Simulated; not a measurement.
Al3InAs4 as one 8-atom ordering (P-4m2) on the zincblende lattice, relaxed with r2SCAN. It is tetragonal, P-4m2 (No. 115); conventional cell a = 4.087 Å, c = 11.571 Å, 24.16 Å³ an atom. Around Al lie 4 As at 2.46–2.47 Å; around As lie 4 Al at 2.47 Å; around Al lie 4 As at 2.47 Å; around As lie 2 Al at 2.46 Å and 2 In at 2.61 Å; around In lie 4 As at 2.61 Å.

```cif
data_structure
_symmetry_space_group_name_H-M 'P 1'
_symmetry_Int_Tables_number 1
_cell_length_a 4.0870
_cell_length_b 4.0870
_cell_length_c 11.5715
_cell_angle_alpha 90.000
_cell_angle_beta 90.000
_cell_angle_gamma 90.000
_cell_volume 193.28
loop_
_atom_site_label
_atom_site_type_symbol
_atom_site_fract_x
_atom_site_fract_y
_atom_site_fract_z
_atom_site_occupancy
Al1 Al 0.00000 0.00000 0.75886 1
As1 As 0.00000 0.50000 0.87946 1
Al2 Al 0.50000 0.50000 0.00000 1
As2 As 0.50000 0.00000 0.12054 1
Al3 Al 0.00000 0.00000 0.24114 1
As3 As 0.00000 0.50000 0.35962 1
In1 In 0.50000 0.50000 0.50000 1
As4 As 0.50000 0.00000 0.64038 1
```

3 runs of the program on this cell differ in the functional (and in the settings that go with it). Levels are in eV from each run's valence top; v1 is the last filled band, c1 the first empty one.

Run A, mean stress 0.0 GPa (compression positive):

| point | v5 | v3 | v1 | c1 | c2 | c3 |
| --- | --- | --- | --- | --- | --- | --- |
| Γ | -1.29 | -0.17 | 0.00 | 1.77 | 1.80 | 2.43 |
| X | -1.21 | -0.98 | -0.43 | 2.01 | 2.26 | 3.37 |
| M | -2.92 | -2.30 | -2.21 | 1.76 | 1.76 | 2.15 |

Run B, mean stress 0.0 GPa (compression positive):

| point | v5 | v3 | v1 | c1 | c2 | c3 |
| --- | --- | --- | --- | --- | --- | --- |
| Γ | -1.39 | -0.14 | 0.00 | 2.71 | 2.73 | 3.42 |
| X | -1.30 | -1.03 | -0.47 | 2.98 | 3.20 | 4.42 |
| M | -3.14 | -2.46 | -2.36 | 2.69 | 2.69 | 3.16 |

Run C, mean stress +1.9 GPa (compression positive):

| point | v5 | v3 | v1 | c1 | c2 | c3 |
| --- | --- | --- | --- | --- | --- | --- |
| Γ | -1.25 | -0.17 | 0.00 | 1.24 | 1.44 | 2.06 |
| X | -1.17 | -0.95 | -0.42 | 1.57 | 1.79 | 2.94 |
| M | -2.85 | -2.22 | -2.14 | 1.43 | 1.43 | 1.82 |

Task: Match the runs to PBE, r2SCAN, PBE0.

Result: A is r2SCAN, B is PBE0, C is PBE. In order of the gap: PBE 1.24, r2SCAN 1.76, PBE0 2.69 eV.

The cell comes from a prototype generator: it can be a known phase or a hypothetical one. Spin polarisation is off.

No spin-orbit coupling is included; it can move band edges with weight on the heavy atoms by tenths of an eV.

The program warns that its thresholds are loose for a hybrid's stress.

The meshes of the hybrids are coarse, so their gaps aren't converged to the digits shown.

Wall-clock times with 8 atoms in the input: r2SCAN single point, 12 s; PBE band structure, 19 s; PBE relaxation, 32 s; r2SCAN relaxation, 51 s; PBE0 single point, 2.3 min. They ran on 4 threads of Arm Neoverse V1. Launch command: `dft run input.yaml --threads 4 --pin off --max-ram 6451MiB --backend cpu --events-out ev --progress --plain --runs-dir out`. Each time covers all that its run computed. The hosts were shared, so the times are rough. The program was a development build.
